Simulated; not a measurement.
Structures of Sb3I: which is lowest?

Plane-wave DFT with scalar-relativistic PAW potentials, cutoff 420 eV, Γ-centred meshes chosen by cell and gap, Gaussian smearing with energies taken to zero width. Every cell was relaxed (cell and atoms) in a run of its own, within the symmetry of its start. Functional: PBE.

Relaxed structures (starts from databases or built by putting these elements on another compound's sites):
A. Pm-3n, 8 atoms in the computed cell, a = 6.207 Å; sites (symmetry × multiplicity) Sb -4m.2 × 6, I m-3. × 2; start: built
B. Fm-3m, 4 atoms in the computed cell, a = 7.718 Å; sites (symmetry × multiplicity) Sb -43m × 8 + m-3m × 4, I m-3m × 4; start: built

Question: Rank them by energy. Could pressure change the order?

Answer:
| structure | group | E − E(lowest) (meV/atom) | V (Å³/atom) | gap on mesh (eV) |
| --- | --- | --- | --- | --- |
| B | Fm-3m | 0.0 | 28.74 | 0.00 |
| A | Pm-3n | 252 | 29.89 | 0.00 |

B is lowest, 252 meV/atom under A. The lowest is also the densest of these, so pressure wouldn't bring one of the others in at first order. Other structures may lie lower than all of these, and vibrations aren't counted.

Spin-orbit coupling is left out, which matters for the bands of heavy elements.

Of two timed runs behind this (PBE cell relaxation; inputs of 4 to 8 atoms), the shorter needed 26 s of wall time and the longer 29 s, on one thread of Intel Xeon 6975P-C (Granite Rapids). Launch command: `dft run input.yaml --threads 1 --pin off --max-ram 2560MiB --backend cpu --events-out ev --progress --plain --runs-dir out`. The hosts were shared with other jobs. The program was a development build.
